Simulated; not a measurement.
An added Te started as a split pair with a Sn atom in rocksalt SnTe, 65 atoms, charge 0

All numbers come from an electronic-structure code (PAW, plane waves, no spin–orbit coupling) at the single k point (¼, ¼, ¼) without its symmetry partners. The atoms were relaxed with PBEsol in a fixed cell; other functionals are single points on those atoms unless said otherwise. The valence top and gap of the host come from the perfect supercell at Γ, which can miss a band edge that doesn't fold there, PBEsol gap 0.17 eV, r²SCAN gap 0.02 eV.

Cell: a = 12.569 Å, b = 12.569 Å, c = 12.569 Å, α = 90.00°, β = 90.00°, γ = 90.00°.

Nearest atoms after relaxation, from the placed atom (for vacancies from the middle of the vacant sites): Te at 2.69 Å, Sn at 2.87 Å, Sn at 2.92 Å, Sn at 2.94 Å, Te at 3.52 Å, Te at 3.59 Å.

Chemical potentials μ are those of reference phases of the elements at zero temperature by the same functional (the usual solids, diamond for C, grey Sn, and the molecules H2, N2, O2, F2, Cl2, Br2 and S8).

```
functional  E(defect) − E(host) − Σ nμ + q·E_VBM (eV)  monopole (eV)  alignment (eV)  formation energy at E_F = VBM (eV)  moment (μB)            wall time, shared host
    PBEsol                                       2.82           0.00            0.00                                2.82  0 (no spin)  65 s on NVIDIA H100 (relaxation)
```

**Question.** Estimate the formation energy and moment that r²SCAN gives on these atoms.

**Answer.** 3.48 eV at E_F = VBM, moment 0 (no spin).

r²SCAN one-electron levels near the gap (the ten most localised at most), from the host's valence top:

```csv
level (eV),spin,filling,atoms sharing it,element of the atom with most weight
-0.28,both,2.00,45.4,spread
```

All elements are taken at their own reference at once; growth conditions shift these energies, within the limits that competing phases set.

One k point and a cell of this size can leave errors of several tenths of an eV in such numbers.
